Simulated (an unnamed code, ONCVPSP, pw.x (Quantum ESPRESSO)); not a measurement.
What a changed setting does to a pw.x run (bcc N)

Potential: optimised norm-conserving Vanderbilt (ONCV), ONCVPSP 4.0.1.1 (patched build), PBE; core [He], reference 2s2 2p3; waves: 2s: rc 0.80 bohr, ncon 4, nbas 7, qcut 7.6 1/bohr, 1 projector; 2p: rc 2.35 bohr, ncon 5, nbas 9, qcut 6.7 1/bohr, 2 projectors, debl 2.3 Ha; d scattering state at 0.35 Ha: rc 2.45 bohr, ncon 4, nbas 8, qcut 3.3 1/bohr, 3 projectors, debl 2.4 Ha; local part: polynomial inside 0.75 bohr (lpopt 1, dvloc0 0 Ha); core correction: Teter function fitted to the true core (icmod 2), fcfact 0.55.

The reference run (k-mesh 18³, cutoffs 150/600 Ry, Fermi–Dirac 0.01 Ry, mixing_beta 0.4, conv_thr 1e-9, no spin) gives -1.16 GPa at 7.247 Å³/atom, where all-electron LAPW gives -0.09 GPa. This run, with its own iteration cap, changes smearing to box, a wrong or extreme entry chosen on purpose.

```
&control
  calculation='scf', prefix='x', pseudo_dir='./', outdir='./tmp', tstress=.true., disk_io='none'
/
&system
  ibrav=0, nat=1, ntyp=1, ecutwfc=150, ecutrho=600, nbnd=9,
  occupations='smearing', smearing='box', degauss=0.01
/
&electrons
  conv_thr=1e-09, mixing_beta=0.4, electron_maxstep=70
/
ATOMIC_SPECIES
N 1.0 N.UPF
CELL_PARAMETERS angstrom
  -1.21908154 1.21908154 1.21908154
  1.21908154 -1.21908154 1.21908154
  1.21908154 1.21908154 -1.21908154
ATOMIC_POSITIONS crystal
N 0.0000 0.0000 0.0000
K_POINTS automatic
18 18 18 0 0 0
```

```bash
pw.x < N.scf.in > N.scf.out
```

Question: How does the run end?

Answer: It stops with "set_occupations: smearing box unknown".

```
Error in routine  set_occupations (1):
      smearing box unknown
```

Cost: one of the runs behind this, made with ONCVPSP, took 4.1 s on one thread of Arm Neoverse N1. The command was `oncvpsp.x < N.dat > N.out`. The host was shared with other jobs. Quantum ESPRESSO was version 7.5.
